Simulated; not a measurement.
## Equation of state of chromium, hcp

Computed with DFT, PBEsol, plane waves (420 eV) with PAW, scalar-relativistic. (PAW data from PBE, frozen cores regenerated.)

The cell is scaled uniformly from the relaxed one, with fractional coordinates and shape fixed. Energies are extrapolated to zero smearing, pressures are those at the given smearing. Magnetic state: spin not included.

```tsv
V (Å³/atom)	E − E₀ (meV/atom)	P (GPa)
10.116	161.1	42.50
10.576	65.7	25.37
11.036	14.7	11.41
11.496	0.0	0.04
11.956	14.8	-9.23
12.415	53.7	-16.77
12.875	112.1	-22.89
```

Problem. Fit a third-order Birch-Murnaghan equation.

Solution. V₀ = 11.48 Å³/atom, B₀ = 257 GPa, B₀′ = 4.1.

Cost: 7 timed runs behind this (PBEsol equation of state; inputs of 2 atoms) took 1.2 to 1.8 s of wall time each (median 1.6 s), on 2 threads of Arm Neoverse V2. The hosts were shared, so the times are rough. The program was a development build.
